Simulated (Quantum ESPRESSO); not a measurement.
# MnS (Rambergite): parallel and opposed starts, part 2 of 3

Does MnS (Rambergite) prefer parallel or opposed moments?

Quantum ESPRESSO 7.5; PBE with U = 4 eV on Mn d (ortho-atomic projectors); plane waves with GBRV 1.5 PBE potentials, no spin-orbit coupling.

So far, absolute magnetization (μB): step 2 (run 1, typed as ferro ++) 10.

The database entry behind the starting cell differs from later determinations by our own check (about 0.3 % short against later determinations), so it need not match the best structure at ambient conditions.

## Step 3: Run 2, typed as antiferro q=(0,1/2,0) +−−+

The cell is doubled to 8 atoms to hold this order. The wavevector q is in fractions of the reciprocal vectors of the crystal's primitive cell, as the cells of these inputs are built from it; moments change sign between cells as cos(2π q·R).

The input, pw.in:

```
&CONTROL
  calculation = 'scf'
  prefix = 'pwscf'
  outdir = './tmp'
  pseudo_dir = './pseudo'
  disk_io = 'nowf'
/
&SYSTEM
  ibrav = 0
  celldm(1) = 8
  nat = 8
  ntyp = 3
  ecutwfc = 40
  ecutrho = 280
  nbnd = 55
  occupations = 'smearing'
  smearing = 'fd'
  degauss = 0.00734986
  nspin = 2
  starting_magnetization(1) = 0.3
  starting_magnetization(2) = -0.3
  starting_magnetization(3) = 0
/
&ELECTRONS
  conv_thr = 1.6d-08
  electron_maxstep = 150
  mixing_beta = 0.3
/
ATOMIC_SPECIES
Mn1    54.9380 mn_pbe_v1.5.uspp.F.UPF
Mn2    54.9380 mn_pbe_v1.5.uspp.F.UPF
S      32.0600 s_pbe_v1.4.uspp.F.UPF
CELL_PARAMETERS alat
   0.9391938839390    0.0000000000000    0.0000000000000
  -0.9391938839390    1.6267315251181    0.0000000000000
   0.0000000000000    0.0000000000000    1.5193398041991
ATOMIC_POSITIONS crystal
Mn1     0.3333333333    0.3333333334    0.0000000000
Mn2     0.3333333333    0.8333333333    0.0000000000
Mn2     0.6666666667    0.1666666666    0.5000000000
Mn1     0.6666666667    0.6666666666    0.5000000000
S       0.3333333333    0.3333333334    0.3850000000
S       0.3333333333    0.8333333333    0.3850000000
S       0.6666666667    0.1666666666    0.8850000000
S       0.6666666667    0.6666666666    0.8850000000
K_POINTS automatic
10 5 6 0 0 0
HUBBARD {ortho-atomic}
U Mn1-3d 4.0000
U Mn2-3d 4.0000
```

Run with:

```sh
OMP_NUM_THREADS=1 mpirun -n 8 pw.x -nk 8 -in pw.in > pw.out
```

The program printed:

```text
[banner, memory and clock lines left out]
Program PWSCF v.7.5 starts

     Message from routine setup:
     using ibrav=0 with symmetry is DISCOURAGED, use correct ibrav instead

     bravais-lattice index     =            0
     lattice parameter (alat)  =       8.0000  a.u.
     unit-cell volume          =    1188.4913 (a.u.)^3
     number of atoms/cell      =            8
     number of atomic types    =            3
     number of electrons       =        84.00
     number of Kohn-Sham states=           55
     kinetic-energy cutoff     =      40.0000  Ry
     charge density cutoff     =     280.0000  Ry
     scf convergence threshold =      1.6E-08
     mixing beta               =       0.3000
     number of iterations used =            8  plain     mixing
     Exchange-correlation=  SLA  PW   PBX  PBC
                           (   1   4   3   4   0   0   0)
     Hubbard projectors: ortho-atomic
     Hubbard parameters of DFT+U (Dudarev formulation) in eV:
     U(Mn1-3d) =  4.0000
     U(Mn2-3d) =  4.0000

     Internal variables: lda_plus_u =T, lda_plus_u_kind = 0

     Internal variables: orbital_resolved =F, hub_pot_fix =F, apply_U = F

     celldm(1)=   8.000000  celldm(2)=   0.000000  celldm(3)=   0.000000
     celldm(4)=   0.000000  celldm(5)=   0.000000  celldm(6)=   0.000000

     crystal axes: (cart. coord. in units of alat)
               a(1) = (   0.939194   0.000000   0.000000 )
               a(2) = (  -0.939194   1.626732   0.000000 )
               a(3) = (   0.000000   0.000000   1.519340 )

     reciprocal axes: (cart. coord. in units 2 pi/alat)
               b(1) = (  1.064743  0.614730 -0.000000 )
               b(2) = (  0.000000  0.614730  0.000000 )
               b(3) = (  0.000000 -0.000000  0.658181 )

     PseudoPot. # 1 for Mn read from file:
     mn_pbe_v1.5.uspp.F.UPF
     Pseudo is Ultrasoft + core correction, Zval = 15.0

     PseudoPot. # 2 for Mn read from file:
     mn_pbe_v1.5.uspp.F.UPF
     Pseudo is Ultrasoft + core correction, Zval = 15.0

     PseudoPot. # 3 for S  read from file:
     s_pbe_v1.4.uspp.F.UPF
     Pseudo is Ultrasoft + core correction, Zval =  6.0

     atomic species   valence    mass     pseudopotential
     Mn1              15.00    54.93800     Mn( 1.00)
     Mn2              15.00    54.93800     Mn( 1.00)
     S                 6.00    32.06000     S ( 1.00)

     Starting magnetic structure
     atomic species   magnetization
     Mn1             0.300
     Mn2            -0.300
     S               0.000

      4 Sym. Ops. (no inversion) found ( 2 have fractional translation)

   Cartesian axes

     site n.     atom                  positions (alat units)
         1        Mn1    tau(   1) = (  -0.0000000   0.5422438   0.0000000  )
         2        Mn2    tau(   2) = (  -0.4695969   1.3556096   0.0000000  )
         3        Mn2    tau(   3) = (   0.4695969   0.2711219   0.7596699  )
         4        Mn1    tau(   4) = (   0.0000000   1.0844877   0.7596699  )
         5        S      tau(   5) = (  -0.0000000   0.5422438   0.5849458  )
         6        S      tau(   6) = (  -0.4695969   1.3556096   0.5849458  )
         7        S      tau(   7) = (   0.4695969   0.2711219   1.3446157  )
         8        S      tau(   8) = (   0.0000000   1.0844877   1.3446157  )

     number of k points=    72  Fermi-Dirac smearing, width (Ry)=  0.0073
                       cart. coord. in units 2pi/alat
        k(    1) = (   0.0000000   0.0000000   0.0000000), wk =   0.0033333
        k(    2) = (   0.0000000   0.0000000   0.1096968), wk =   0.0066667
        k(    3) = (   0.0000000   0.0000000   0.2193935), wk =   0.0066667
        k(    4) = (   0.0000000   0.0000000  -0.3290903), wk =   0.0033333
        k(    5) = (   0.0000000   0.1229459   0.0000000), wk =   0.0066667
        [... 67 further k-points ...]

     Dense  grid:    93973 G-vectors     FFT dimensions: (  45,  81,  72)

     Smooth grid:    40583 G-vectors     FFT dimensions: (  32,  64,  50)

     Check: negative core charge=   -0.000033
     Generating pointlists ...
     new r_m :   0.2350 (alat units)  1.8800 (a.u.) for type    1
     new r_m :   0.2350 (alat units)  1.8800 (a.u.) for type    2
     new r_m :   0.2350 (alat units)  1.8800 (a.u.) for type    3

     Initial potential from superposition of free atoms

     starting charge      81.9995, renormalised to      84.0000

     STARTING HUBBARD OCCUPATIONS:

     =================== HUBBARD OCCUPATIONS ===================
     ------------------------ ATOM    1 ------------------------
     Tr[ns(  1)] (up, down, total) =   5.00000  0.00000  5.00000
     Atomic magnetic moment for atom   1 =   5.00000
     [... lines left out ...]
     ------------------------ ATOM    2 ------------------------
     Tr[ns(  2)] (up, down, total) =   0.00000  5.00000  5.00000
     Atomic magnetic moment for atom   2 =  -5.00000
     [... lines left out ...]
     ------------------------ ATOM    3 ------------------------
     Tr[ns(  3)] (up, down, total) =   0.00000  5.00000  5.00000
     Atomic magnetic moment for atom   3 =  -5.00000
     [... lines left out ...]
     ------------------------ ATOM    4 ------------------------
     Tr[ns(  4)] (up, down, total) =   5.00000  0.00000  5.00000
     Atomic magnetic moment for atom   4 =   5.00000
     [... lines left out ...]
     Number of occupied Hubbard levels =   20.0000

     Atomic wfc used for Hubbard projectors are orthogonalized

     Starting wfcs are   68 randomized atomic wfcs

     Self-consistent Calculation

     iteration #  1     ecut=    40.00 Ry     beta= 0.30
     Davidson diagonalization with overlap
     ethr =  1.00E-02,  avg # of iterations =  4.1

     =================== HUBBARD OCCUPATIONS ===================
     ------------------------ ATOM    1 ------------------------
     Tr[ns(  1)] (up, down, total) =   4.82548  0.16549  4.99098
     Atomic magnetic moment for atom   1 =   4.65999
     [... lines left out ...]
     ------------------------ ATOM    2 ------------------------
     Tr[ns(  2)] (up, down, total) =   0.16548  4.82539  4.99087
     Atomic magnetic moment for atom   2 =  -4.65990
     [... lines left out ...]
     ------------------------ ATOM    3 ------------------------
     Tr[ns(  3)] (up, down, total) =   0.16548  4.82539  4.99087
     Atomic magnetic moment for atom   3 =  -4.65990
     [... lines left out ...]
     ------------------------ ATOM    4 ------------------------
     Tr[ns(  4)] (up, down, total) =   4.82548  0.16549  4.99098
     Atomic magnetic moment for atom   4 =   4.65999
     [... lines left out ...]
     Number of occupied Hubbard levels =   19.9637

     total energy              =    -940.95374721 Ry
     estimated scf accuracy    <       2.00973674 Ry

     total magnetization       =     0.00 Bohr mag/cell
     absolute magnetization    =    19.14 Bohr mag/cell

     iteration #  2     ecut=    40.00 Ry     beta= 0.30
     Davidson diagonalization with overlap
     ethr =  2.39E-03,  avg # of iterations =  2.0

     total energy              =    -941.27652854 Ry
     estimated scf accuracy    <       0.12597400 Ry

     total magnetization       =    -0.00 Bohr mag/cell
     absolute magnetization    =    19.36 Bohr mag/cell

     [... further iterations left out ...]

     iteration # 13     ecut=    40.00 Ry     beta= 0.30
     Davidson diagonalization with overlap
     ethr =  7.48E-11,  avg # of iterations =  6.0

     negative rho (up, down):  5.908E-04 1.124E-03

     total energy              =    -941.34187588 Ry
     estimated scf accuracy    <       0.00000018 Ry

     total magnetization       =    -0.00 Bohr mag/cell
     absolute magnetization    =    19.35 Bohr mag/cell

     iteration # 14     ecut=    40.00 Ry     beta= 0.30
     Davidson diagonalization with overlap
     ethr =  7.48E-11,  avg # of iterations =  2.8

     negative rho (up, down):  5.906E-04 1.124E-03

     Magnetic moment per site  (integrated on atomic sphere of radius R)
     atom   1 (R=0.235)  charge= 12.8872  magn=  4.2898
     atom   2 (R=0.235)  charge= 12.8873  magn= -4.2899
     atom   3 (R=0.235)  charge= 12.8873  magn= -4.2899
     atom   4 (R=0.235)  charge= 12.8872  magn=  4.2898
     atom   5 (R=0.235)  charge=  4.2078  magn=  0.0002
     atom   6 (R=0.235)  charge=  4.2077  magn= -0.0002
     atom   7 (R=0.235)  charge=  4.2077  magn= -0.0002
     atom   8 (R=0.235)  charge=  4.2078  magn=  0.0002

     End of self-consistent calculation

     =================== HUBBARD OCCUPATIONS ===================
     ------------------------ ATOM    1 ------------------------
     Tr[ns(  1)] (up, down, total) =   4.94914  0.30393  5.25306
     Atomic magnetic moment for atom   1 =   4.64521
     [... lines left out ...]
     ------------------------ ATOM    2 ------------------------
     Tr[ns(  2)] (up, down, total) =   0.30393  4.94914  5.25306
     Atomic magnetic moment for atom   2 =  -4.64521
     [... lines left out ...]
     ------------------------ ATOM    3 ------------------------
     Tr[ns(  3)] (up, down, total) =   0.30393  4.94914  5.25306
     Atomic magnetic moment for atom   3 =  -4.64521
     [... lines left out ...]
     ------------------------ ATOM    4 ------------------------
     Tr[ns(  4)] (up, down, total) =   4.94914  0.30393  5.25306
     Atomic magnetic moment for atom   4 =   4.64521
     [... lines left out ...]
     Number of occupied Hubbard levels =   21.0123

     Number of k-points >= 100: set verbosity='high' to print the bands.

     the Fermi energy is     7.6003 ev

!    total energy              =    -941.34187591 Ry
     estimated scf accuracy    <       0.00000001 Ry
     smearing contrib. (-TS)   =      -0.00000001 Ry
     internal energy E=F+TS    =    -941.34187590 Ry

     The total energy is F=E-TS. E is the sum of the following terms:
     one-electron contribution =    -633.28015815 Ry
     hartree contribution      =     338.33863759 Ry
     xc contribution           =    -140.84733864 Ry
     ewald contribution        =    -505.74831516 Ry
     Hubbard energy            =       0.19529847 Ry

     total magnetization       =     0.00 Bohr mag/cell
     absolute magnetization    =    19.35 Bohr mag/cell

     convergence has been achieved in  14 iterations
```

It took 4.5 min on 8 MPI ranks of Intel Xeon at 2.70GHz, shared host; peak memory 2.3 GiB; 36 min of CPU time.

Spin moment in the atom's sphere by atom:

```csv
atom,spin moment in the atom's sphere (μB)
Mn1,4.29
Mn2,-4.29
Mn3,-4.29
Mn4,4.29
S5,0.00
S6,0.00
S7,0.00
S8,0.00
```

Read from the output:

| Quantity | Value |
| --- | --- |
| smearing term TS | 1.83e-7 eV |
| magnetization | 0 μB |
| absolute magnetization | 19.35 μB |
| final state | antiferromagnetic |

Spin density in the bc plane at fractional x = 0.333, with atoms of Mn and S within 0.2 Å of it.

Values in e/Å³, 9 rows by 16 columns, each cell a mean:
```
 0.0  0.0  0.0  0.1  1.3  3.0  1.0  0.1  0.0  0.0  0.0 -0.1 -1.3 -3.0 -1.0 -0.1
 0.0  0.0  0.0  0.0  0.1  0.1  0.1  0.0  0.0  0.0  0.0  0.0 -0.1 -0.1 -0.1  0.0
 0.0  0.0  0.0  0.0  0.0  0.0  0.0  0.0  0.0  0.0  0.0  0.0  0.0  0.0  0.0  0.0
 0.0 -0.1  0.0  0.0  0.0  0.0  0.0  0.0  0.0  0.1  0.0  0.0  0.0  0.0  0.0  0.0
-0.1 -0.1  0.0  0.0  0.0  0.0  0.0  0.0  0.1  0.1  0.0  0.0  0.0  0.0  0.0  0.0
 0.0  0.0  0.0  0.0  0.0  0.0  0.0  0.0  0.0  0.0  0.0  0.0  0.0  0.0  0.0  0.0
 0.0  0.0  0.0  0.0  0.0  0.0  0.0  0.0  0.0  0.0  0.0  0.0  0.0  0.0  0.0  0.0
 0.0  0.0  0.0  0.0  0.1  0.2  0.1  0.0  0.0  0.0  0.0  0.0 -0.1 -0.2 -0.1  0.0
 0.0  0.0  0.0  0.2  2.0  4.7  1.5  0.1  0.0  0.0  0.0 -0.2 -2.0 -4.7 -1.5 -0.1
```
Columns run along b (8.0 Å), rows up along c (6.4 Å). Atoms in or near the plane, at fractional coordinates: Mn at (0.33, 0.00), Mn at (0.83, 0.00), S at (0.33, 0.38), S at (0.83, 0.38).

Valence density in the bc plane at fractional x = 0.333, with atoms of Mn and S within 0.2 Å of it. It is the smooth field of the valence electrons, not physical close to the nuclei.

Ten steps, logarithmic in the rise over the least value, from '0' (0 e/Å³) to '9' (16 e/Å³), each cell a mean:
```
1111249984211112599842
1221125652112211256521
1111111211111111112111
1111000000011110000000
0000000000000000000000
0000000000000000000000
0000001110000000011100
1111112221111111122211
1111234443211112344432
1111244344211112443442
1001243434210012434342
0000234443200002344432
0000123332100001233321
0000012221000000122210
0000013431000000134310
0000137873100001378731
1111259995111112599951
```
Columns run along b (8.0 Å), rows up along c (6.4 Å). Atoms in or near the plane, at fractional coordinates: Mn at (0.33, 0.00), Mn at (0.83, 0.00), S at (0.33, 0.38), S at (0.83, 0.38).

## Step 4: Run 3, typed as antiferro +−

The input, pw.in:

```
&CONTROL
  calculation = 'scf'
  prefix = 'pwscf'
  outdir = './tmp'
  pseudo_dir = './pseudo'
  disk_io = 'nowf'
/
&SYSTEM
  ibrav = 0
  celldm(1) = 8
  nat = 4
  ntyp = 3
  ecutwfc = 40
  ecutrho = 280
  nbnd = 30
  occupations = 'smearing'
  smearing = 'fd'
  degauss = 0.00734986
  nspin = 2
  starting_magnetization(1) = 0.3
  starting_magnetization(2) = -0.3
  starting_magnetization(3) = 0
/
&ELECTRONS
  conv_thr = 8d-09
  electron_maxstep = 150
  mixing_beta = 0.3
/
ATOMIC_SPECIES
Mn1    54.9380 mn_pbe_v1.5.uspp.F.UPF
Mn2    54.9380 mn_pbe_v1.5.uspp.F.UPF
S      32.0600 s_pbe_v1.4.uspp.F.UPF
CELL_PARAMETERS alat
   0.9391938839390    0.0000000000000    0.0000000000000
  -0.4695969419695    0.8133657625591    0.0000000000000
   0.0000000000000    0.0000000000000    1.5193398041991
ATOMIC_POSITIONS crystal
Mn1     0.3333333333    0.6666666667    0.0000000000
Mn2     0.6666666667    0.3333333333    0.5000000000
S       0.3333333333    0.6666666667    0.3850000000
S       0.6666666667    0.3333333333    0.8850000000
K_POINTS automatic
10 10 6 0 0 0
HUBBARD {ortho-atomic}
U Mn1-3d 4.0000
U Mn2-3d 4.0000
```

The program printed:

```text
     [... lines left out ...]
Program PWSCF v.7.5 starts
     [... lines left out ...]
     number of atoms/cell      =            4
     [... lines left out ...]
     number of electrons       =        42.00
     number of Kohn-Sham states=           30
     kinetic-energy cutoff     =      40.0000  Ry
     charge density cutoff     =     280.0000  Ry
     scf convergence threshold =      8.0E-09
     [... lines left out ...]
      6 Sym. Ops. (no inversion) found
     [... lines left out ...]
     number of k points=    72  Fermi-Dirac smearing, width (Ry)=  0.0073
     [... lines left out ...]
     iteration # 13     ecut=    40.00 Ry     beta= 0.30
     [... lines left out ...]
     Magnetic moment per site  (integrated on atomic sphere of radius R)
     atom   1 (R=0.235)  charge= 12.8853  magn=  4.3132
     atom   2 (R=0.235)  charge= 12.8853  magn= -4.3132
     atom   3 (R=0.235)  charge=  4.2107  magn= -0.0178
     atom   4 (R=0.235)  charge=  4.2107  magn=  0.0178
     [... lines left out ...]
     Tr[ns(  1)] (up, down, total) =   4.95249  0.28835  5.24084
     [... lines left out ...]
     Tr[ns(  2)] (up, down, total) =   0.28835  4.95249  5.24084
     [... lines left out ...]
     the Fermi energy is     7.7610 ev
!    total energy              =    -470.66588854 Ry
     estimated scf accuracy    <          3.8E-10 Ry
     smearing contrib. (-TS)   =      -0.00000013 Ry
     [... lines left out ...]
     total magnetization       =     0.00 Bohr mag/cell
     absolute magnetization    =     9.76 Bohr mag/cell
     convergence has been achieved in  13 iterations
```

Elapsed: 59 s, on 8 MPI ranks; peak memory 1.1 GiB; 7.9 min of CPU time.

Spin moment in the atom's sphere by atom:

```csv
atom,spin moment in the atom's sphere (μB)
Mn1,4.31
Mn2,-4.31
S3,-0.02
S4,0.02
```

Read from the output:

```yaml
smearing_term_ts: 1.81e-6 eV
magnetization: 0 μB
absolute_magnetization: 9.755 μB
final_state: antiferromagnetic
```

## Step 5: Run 4, typed as antiferro q=(0,1/2,1/2) +−+−

This order needs a doubled cell of 8 atoms.

The input, pw.in:

```
&CONTROL
  calculation = 'scf'
  prefix = 'pwscf'
  outdir = './tmp'
  pseudo_dir = './pseudo'
  disk_io = 'nowf'
/
&SYSTEM
  ibrav = 0
  celldm(1) = 8
  nat = 8
  ntyp = 3
  ecutwfc = 40
  ecutrho = 280
  nbnd = 55
  occupations = 'smearing'
  smearing = 'fd'
  degauss = 0.00734986
  nspin = 2
  starting_magnetization(1) = 0.3
  starting_magnetization(2) = -0.3
  starting_magnetization(3) = 0
/
&ELECTRONS
  conv_thr = 1.6d-08
  electron_maxstep = 150
  mixing_beta = 0.3
/
ATOMIC_SPECIES
Mn1    54.9380 mn_pbe_v1.5.uspp.F.UPF
Mn2    54.9380 mn_pbe_v1.5.uspp.F.UPF
S      32.0600 s_pbe_v1.4.uspp.F.UPF
CELL_PARAMETERS alat
   0.9391938839390    0.0000000000000    0.0000000000000
  -0.9391938839390    1.6267315251181    0.0000000000000
  -0.4695969419695    0.8133657625591    1.5193398041991
ATOMIC_POSITIONS crystal
Mn1     0.3333333333    0.3333333334    0.0000000000
Mn2     0.3333333333    0.8333333333    0.0000000000
Mn1     0.6666666667    0.9166666666    0.5000000000
Mn2     0.6666666667    0.4166666666    0.5000000000
S       0.3333333333    0.1408333333    0.3850000000
S       0.3333333333    0.6408333333    0.3850000000
S       0.6666666667    0.7241666666    0.8850000000
S       0.6666666667    0.2241666666    0.8850000000
K_POINTS automatic
10 5 10 0 0 0
HUBBARD {ortho-atomic}
U Mn1-3d 4.0000
U Mn2-3d 4.0000
```

The program printed:

```text
     [... lines left out ...]
Program PWSCF v.7.5 starts
     [... lines left out ...]
     number of atoms/cell      =            8
     [... lines left out ...]
     number of electrons       =        84.00
     number of Kohn-Sham states=           55
     kinetic-energy cutoff     =      40.0000  Ry
     charge density cutoff     =     280.0000  Ry
     scf convergence threshold =      1.6E-08
     [... lines left out ...]
      2 Sym. Ops. (no inversion) found
     [... lines left out ...]
     number of k points=   141  Fermi-Dirac smearing, width (Ry)=  0.0073
     [... lines left out ...]
     iteration # 15     ecut=    40.00 Ry     beta= 0.30
     [... lines left out ...]
     Magnetic moment per site  (integrated on atomic sphere of radius R)
     atom   1 (R=0.235)  charge= 12.8867  magn=  4.2967
     atom   2 (R=0.235)  charge= 12.8861  magn= -4.2964
     atom   3 (R=0.235)  charge= 12.8867  magn=  4.2960
     atom   4 (R=0.235)  charge= 12.8866  magn= -4.2960
     atom   5 (R=0.235)  charge=  4.2088  magn=  0.0176
     atom   6 (R=0.235)  charge=  4.2090  magn= -0.0176
     atom   7 (R=0.235)  charge=  4.2078  magn= -0.0004
     atom   8 (R=0.235)  charge=  4.2084  magn=  0.0004
     [... lines left out ...]
     Tr[ns(  1)] (up, down, total) =   4.94998  0.29961  5.24959
     [... lines left out ...]
     Tr[ns(  2)] (up, down, total) =   0.29961  4.94998  5.24960
     [... lines left out ...]
     Tr[ns(  3)] (up, down, total) =   4.94999  0.30007  5.25006
     [... lines left out ...]
     Tr[ns(  4)] (up, down, total) =   0.30007  4.94999  5.25006
     [... lines left out ...]
     the Fermi energy is     7.6872 ev
!    total energy              =    -941.33939646 Ry
     estimated scf accuracy    <          7.0E-09 Ry
     smearing contrib. (-TS)   =      -0.00000004 Ry
     [... lines left out ...]
     total magnetization       =    -0.00 Bohr mag/cell
     absolute magnetization    =    19.38 Bohr mag/cell
     convergence has been achieved in  15 iterations
```

It took 10 min on 8 MPI ranks; peak memory 3.1 GiB; 80 min of CPU time.

Read from the output:

```yaml
smearing_term_ts: 5.54e-7 eV
magnetization: 0 μB
absolute_magnetization: 19.38 μB
final_state: antiferromagnetic
largest_moment: 4.297 μB
```

(Part 2 of 3 ends here.)

[Logs and program files are shortened in this print: banners, set-up blocks, solver, clock and traceback lines can be left out without a mark of their own.]

[Logs are printed without paths, hosts, clocks, repeated set-up lines and the standing remarks that a program may print on its own settings, such as how far it seeks lower states.]

[Hosts, paths, dates, database ids (printed as entryN), source tags and the programs' standing remarks are cut or masked in the printed files.]

[Where a cell is said to come from a database of computed structures, the database is the Materials Project.]
